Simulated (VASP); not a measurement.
A run of VASP 6.6.1 is set up as follows.

Contents of INCAR:

```
ALGO = Normal
EDIFF = 1E-6
EDIFFG = -0.03
ENCUT = 400
GGA = PE
IBRION = 2
ISIF = 2
ISMEAR = 0
ISYM = 0
LASPH = T
LCHARG = F
LREAL = F
LWAVE = F
NELM = 80
NSW = 120
PREC = Accurate
SIGMA = 0.01
```

File KPOINTS:

```
k-points
0
Gamma
  1 1 1
```

The input POSCAR:

```
CO
1.0
   11.4664208122      0.0000000000      0.0000000000
    0.0000000000     11.9664208122      0.0000000000
    0.0000000000      0.0000000000     12.4664208122
C O
1 1
Selective dynamics
Direct
    0.5219830803      0.5161969978      0.4612390426  F F F
    0.4780169197      0.4921597198      0.5387609574  T T T
```

Potentials or basis: VASP PAW PBE potentials, release 64 (C, O).

Launch:

```console
$ cat potpaw_PBE.64/C/POTCAR potpaw_PBE.64/O/POTCAR > POTCAR
$ mpirun -np 1 vasp_gam > vasp.out
```

Task: What does it give for the gap between the frontier levels?

Result: 6.92 eV.

Task: Estimate the energy gained by relaxing.

Result: 7.7 meV/atom.

Final structure:
```
C O
1.0
    11.46642    0.00000    0.00000
     0.00000   11.96642    0.00000
     0.00000    0.00000   12.46642
C O
1 1
Direct
  0.52198 0.51620 0.46124
  0.47738 0.49181 0.53989
```

Caveat: the standard files for N, O and F lose accuracy on very short bonds. PBE gaps usually lie below the measured ones, often by a third to a half.

Time and hardware: the PBE relaxation behind this (2 atoms in its input) took 4.5 min (wall time) on one MPI rank of Intel Xeon Platinum 8488C (Sapphire Rapids). The host was shared, so the time is rough.
